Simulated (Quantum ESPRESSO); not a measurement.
GaF:

```
CELL_PARAMETERS angstrom
0.00000 2.57696 2.57696
2.57696 0.00000 2.57696
2.57696 2.57696 0.00000
ATOMIC_POSITIONS crystal
Ga 0.25000 0.25000 0.25000
F 0.00000 0.00000 0.00000
```

The cell was built by a generator and needn't be a form met in nature.

- Program: Quantum ESPRESSO 7.5
- Task: phonons and Raman activities
- Functional: LDA
- Potentials or basis: JTH 2.0 LDA
- Cutoff: 612 eV
- Density cutoff: 3674 eV
- k mesh: 4 × 4 × 4, shifted
- Occupations: fermi-dirac, width 0.05 eV
- Spin: no spin polarisation
- Form of the LDA correlation: PW92
- Mixing beta: 0.5
- Most SCF iterations: 120
- SCF threshold: 4e-10 Ry
- Diago david ndim: 4
- Mixing mode: TF

The cell and the atoms were relaxed first, to 20.00 Å³/atom (a = 3.839 Å, b = 3.839 Å, c = 3.839 Å, α = 60.00°, β = 60.00°, γ = 60.00°), and the response was taken there.

The first run showed a gap, so the response started from a second, tighter run with fixed occupations.

Q: What is the highest optical frequency at the zone centre, leaving out the macroscopic field of polar modes?

A: 92 cm⁻¹, a mode of symmetry T2 (IR and Raman). With the field the highest mode lies at 217 cm⁻¹.

Optical modes at Γ, degenerate ones joined, polar ones without the macroscopic field:
| cm⁻¹ | components | symmetry | active in | IR intensity, summed ((D/Å)²/amu) |
| --- | --- | --- | --- | --- |
| 92 | 3 | T2 | IR and Raman | 10.47 |

Non-resonant Raman activities from finite differences of the dielectric tensor, degenerate modes summed:
| cm⁻¹ | modes | symmetry | activity (Å⁴/amu) |
| --- | --- | --- | --- |
| 92 | 3 | T2 | 3.0 |

Zone-centre frequencies without and with the macroscopic field along z (cm⁻¹):
```
                optical modes in rising order
       without                       92 92 92
with the field                      92 92 217
```

Born effective charge tensors (e):
atom 1, Ga
```
1.50 0.00 0.00
0.00 1.50 0.00
0.00 0.00 1.50
```
atom 2, F
```
-1.50  0.00  0.00
 0.00 -1.50  0.00
 0.00  0.00 -1.50
```

Electronic dielectric tensor:
```
4.84 0.00 0.00
0.00 4.84 0.00
0.00 0.00 4.84
```

Caveat: the volume moved by over 15 % at a fixed basis, so the end points are rough; the cutoff is low for these files, which shifts pressure and relaxed volume.

Run time: the Quantum ESPRESSO run behind this (2 atoms in its input) took 23 min (wall time) on one thread of Intel Xeon at 2.5 GHz (Skylake/Cascade Lake). The host was shared, so the time is rough.
